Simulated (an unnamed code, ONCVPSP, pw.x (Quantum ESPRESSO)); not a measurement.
## What a changed setting does to a pw.x run (bcc Al)

Potential: optimised norm-conserving Vanderbilt (ONCV), ONCVPSP 4.0.1.1 (patched build), PBEsol; core [Ne], reference 3s2 3p1; waves: 3s: rc 1.90 bohr, ncon 3, nbas 6, qcut 3.5 1/bohr, 2 projectors, debl 1.4 Ha; 3p: rc 1.95 bohr, ncon 4, nbas 7, qcut 5 1/bohr, 1 projector; d scattering state at 0.38 Ha: rc 1.70 bohr, ncon 4, nbas 9, qcut 6.6 1/bohr, 2 projectors, debl 1.4 Ha; local part: polynomial inside 1.60 bohr (lpopt 5, dvloc0 0 Ha); core correction: polynomial model core, fcfact 0.65.

The reference run (k-mesh 14³, cutoffs 50/200 Ry, Fermi–Dirac 0.01 Ry, mixing_beta 0.4, conv_thr 1e-9, no spin) gives -0.39 GPa at 16.575 Å³/atom, where all-electron LAPW gives 0.16 GPa. This run, with its own iteration cap, changes smearing to box, a wrong or extreme entry chosen on purpose.

```
&control
  calculation='scf', prefix='x', pseudo_dir='./', outdir='./tmp', tstress=.true., disk_io='none'
/
&system
  ibrav=0, nat=1, ntyp=1, ecutwfc=50, ecutrho=200, nbnd=8,
  occupations='smearing', smearing='box', degauss=0.01
/
&electrons
  conv_thr=1e-09, mixing_beta=0.4, electron_maxstep=70
/
ATOMIC_SPECIES
Al 1.0 Al.UPF
CELL_PARAMETERS angstrom
  -1.60619344 1.60619344 1.60619344
  1.60619344 -1.60619344 1.60619344
  1.60619344 1.60619344 -1.60619344
ATOMIC_POSITIONS crystal
Al 0.0000 0.0000 0.0000
K_POINTS automatic
14 14 14 0 0 0
```

```bash
pw.x < Al.scf.in > Al.scf.out
```

**Question.** How does the run end?

**Answer.** It stops with "set_occupations: smearing box unknown".

```
Error in routine  set_occupations (1):
      smearing box unknown
```

Time and hardware: one of the runs behind this, made with ONCVPSP, needed 3.6 s of wall time on one thread of Arm Neoverse V1. Launch command: `oncvpsp.x < Al.dat > Al.out`. The host was shared, so the time is rough. The version of Quantum ESPRESSO was 7.5.
